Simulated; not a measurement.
# Settings compared: NiH4Br2O2

The input file (plane waves):

```yaml
crystal:
  lattice:
    - [3.717631, 4.291049, 0.0]
    - [3.717631, -4.291049, 0.0]
    - [0.54518, 0.0, -3.613368]
  atoms:
    - { symbol: Ni, position: [0.0, 0.0, 0.0] }
    - { symbol: Br, position: [0.23723, 0.23723, 0.4412] }
    - { symbol: Br, position: [0.76277, 0.76277, 0.5588] }
    - { symbol: O, position: [0.2342, 0.7658, 0.0] }
    - { symbol: O, position: [0.7658, 0.2342, 0.0] }
    - { symbol: H, position: [0.40955, 0.80195, 0.977] }
    - { symbol: H, position: [0.19805, 0.59045, 0.023] }
    - { symbol: H, position: [0.59045, 0.19805, 0.023] }
    - { symbol: H, position: [0.80195, 0.40955, 0.977] }
  symmetry: { tolerance: 0.0003 }
kpoints:
  mp_grid: { grid: [3, 3, 5], shift: [0, 0, 0] }
magnetization:
  spin_polarized: false
scf:
  occupations: { method: fermi_dirac }
hamiltonian:
  pseudopotentials: { kind: paw }
  xc: pbe
basis:
  ecutwfc: 420
output:
  forces: true
  stress: true
  eigenvalues: true
```

The command:

```bash
dft run input.yaml --threads 1 --pin off --max-ram 2560MiB --backend cpu --events-out ev --progress --plain --runs-dir out
```

Origin of the cell: a known structure type with other elements, at an estimated volume, so it need not be a known compound.

The smearing width isn't typed, so it takes its default of 0.1 eV.

Output of this run (shortened):

```
Pseudopotentials: kind: paw
Pseudopotential: Ni, paw, valence charge 18, recommended cutoff 420 eV (normal), Ni.paw
Pseudopotential: Br, paw, valence charge 7, recommended cutoff 420 eV (normal), Br.paw
Pseudopotential: O, paw, valence charge 6, recommended cutoff 420 eV (normal), O.paw
Pseudopotential: H, paw, valence charge 1, recommended cutoff 420 eV (normal), H.paw
Functional definition: PBE
  exchange = pbe_x(kappa = kappa, mu = beta*pi^2/3)
  correlation = pbe_c(beta = beta)
Crystal: 9 atoms, lattice volume = 115.285 Å³
Basis set: ecut = 420 eV, 2263 PW (Γ), exchange–correlation on 80×80×50 points (8 copies of the dense FFT grid, shifted against one another)
Bands: 33, of which v1, the nominal top of the filled ones, is band 24 counted from 1 (23 counted from 0)
Symmetry: 4 space group operations
[… 10 lines left out …]
Initial density: superposition of atomic densities (neutral atoms: chi_scale 0, normalization atom), corrected by the library's trained network
Functional: x = pbe(κ = 0.804, μ = 0.219515), c = pbe(β = 0.066725)
SCF iter   1: F=—  HF=-12605.447720 eV  Δρ=2.88e-3  dr2=4.12e-3  defer=12
SCF iter   2: F=—  HF=-12605.448333 eV  Δρ=5.30e-3  dr2=7.17e-3  defer=26
SCF iter   3: F=—  HF=-12605.446953 eV  Δρ=2.65e-3  dr2=1.47e-3  defer=26
SCF iter   4: F=—  HF=-12605.446631 eV  Δρ=3.83e-4  dr2=1.08e-4  defer=26
SCF iter   5: F=—  HF=-12605.446617 eV  Δρ=3.70e-4  dr2=1.10e-4  defer=26
SCF iter   6: F=—  HF=-12605.446614 eV  Δρ=2.97e-4  dr2=8.07e-5  defer=26
SCF iter   7: F=—  HF=-12605.446588 eV  Δρ=2.57e-4  dr2=5.33e-5  defer=26
SCF iter   8: F=—  HF=-12605.446584 eV  Δρ=1.11e-4  dr2=1.19e-5  defer=26
SCF iter   9: F=—  HF=-12605.446584 eV  Δρ=3.92e-5  dr2=1.81e-6  defer=26
SCF iter  10: F=—  HF=-12605.446584 eV  Δρ=1.74e-5  dr2=3.52e-7  defer=26
SCF iter  11: F=-12605.446584 eV  HF=-12605.446584 eV  Δρ=3.34e-6  dr2=1.01e-8
SCF 1 converged in 11 iterations: F = -12605.446584 eV  dr2 = 1.01e-8
SCF converged after 11 iterations
Free energy (F): -12605.446584 eV
Harris-Foulkes:  -12605.446584 eV  (|F-HF|=1.24e-9)
Internal energy: -12605.265325 eV  (E = F + TS)
E sigma→0 (E₀):  -12605.355954 eV
Entropy (-TS):   -0.181259 eV (-20.140 meV/atom)
Fermi energy:    4.326350 eV
--- Per-component energies (eV) ---
  E_band       = -651.325063
  E_kinetic    = 951.468470
  E_local      = -7626.082102  (includes V_loc(G=0)·N_el)
  E_nonlocal   = 888.800013
  E_hartree    = 3156.504056
  E_xc         = -792.186251
  E_vxc        = -544.463369  (∫ρ·V_xc dr)
  E_paw        = -6448.557587  (= ΣΔE_a)
  E_vpaw       = -634.057379  (= ΣTr[D̂ρ^β])
  E_aug_tail   = 0.000754  (compensation charges beyond the density's cutoff)
  E_ewald      = -2735.212679
  E_smearing   = -0.181259  (= −TS)
  Σ components = -12605.446584   (vs F -12605.446584, Δ=0.00e0)
--- Forces (eV/Å), atoms counted from 1 ---
  atom   1  Ni    -0.000000     0.000000    -0.000000
  atom   2  Br     0.050279    -0.000000     0.109900
  atom   3  Br    -0.050279     0.000000    -0.109900
  atom   4  O     -0.000000     0.178211    -0.000000
  atom   5  O      0.000000    -0.178211     0.000000
  atom   6  H     -0.059309    -0.131853     0.160153
  atom   7  H      0.059309    -0.131853    -0.160153
  atom   8  H      0.059309     0.131853    -0.160153
  atom   9  H     -0.059309     0.131853     0.160153
  max |Σ_I F_I| component: 5.55e-17 eV/Å
--- Stress (GPa, compression-positive) ---
        3.485586      -0.000000       1.183275
       -0.000000       1.847621      -0.000000
        1.183274      -0.000000       0.930523
  P = ⅓ Tr σ = 2.0879 GPa (20.879 kbar)
```

The same input was run again with these changes:

1. `basis.ecutwfc` 420 → "400 eV"; `scf.occupations.width` default → 0.05; `crystal.symmetry` { tolerance: 0.0003 } → { detect: false }
2. `total_charge` default → -1
3. `accuracy` default → medium
4. `hamiltonian.hubbard` default → { sites: [{ species: Ni, l: d, u_eff: 2.0 }], double_counting: fll }; `scf.n_extra_bands` default → 16

```json
{"run": "base", "end": "converged", "SCF iterations": "11", "P (GPa)": "2.09", "max force component (eV/Å)": "0.178", "moment (μB)": "–", "ΔE(σ→0) (meV/atom)": "0"}
{"run": "1", "end": "converged", "SCF iterations": "12", "P (GPa)": "1.93", "max force component (eV/Å)": "0.159", "moment (μB)": "–", "ΔE(σ→0) (meV/atom)": "4.14"}
{"run": "2", "end": "converged", "SCF iterations": "13", "P (GPa)": "–", "max force component (eV/Å)": "0.692", "moment (μB)": "–", "ΔE(σ→0) (meV/atom)": "–"}
{"run": "3", "end": "converged", "SCF iterations": "11", "P (GPa)": "2.09", "max force component (eV/Å)": "0.178", "moment (μB)": "–", "ΔE(σ→0) (meV/atom)": "0.00"}
{"run": "4", "end": "converged", "SCF iterations": "20", "P (GPa)": "2.04", "max force component (eV/Å)": "0.162", "moment (μB)": "–", "ΔE(σ→0) (meV/atom)": "–"}
```

Energies are compared only where functional, datasets, charge and starting cell are the same.

Caveats of the base run: no spin polarisation, so a magnetic state may lie lower; the k mesh is coarse if the cell is a metal.

Run 1: the cutoff lies below the datasets' advice.
Run 2: charged cell with a uniform background, whose pressure depends on convention.

Time of the base run: 5.3 s of wall time on 1 CPU thread(s) of a shared host, from the program's own first density.
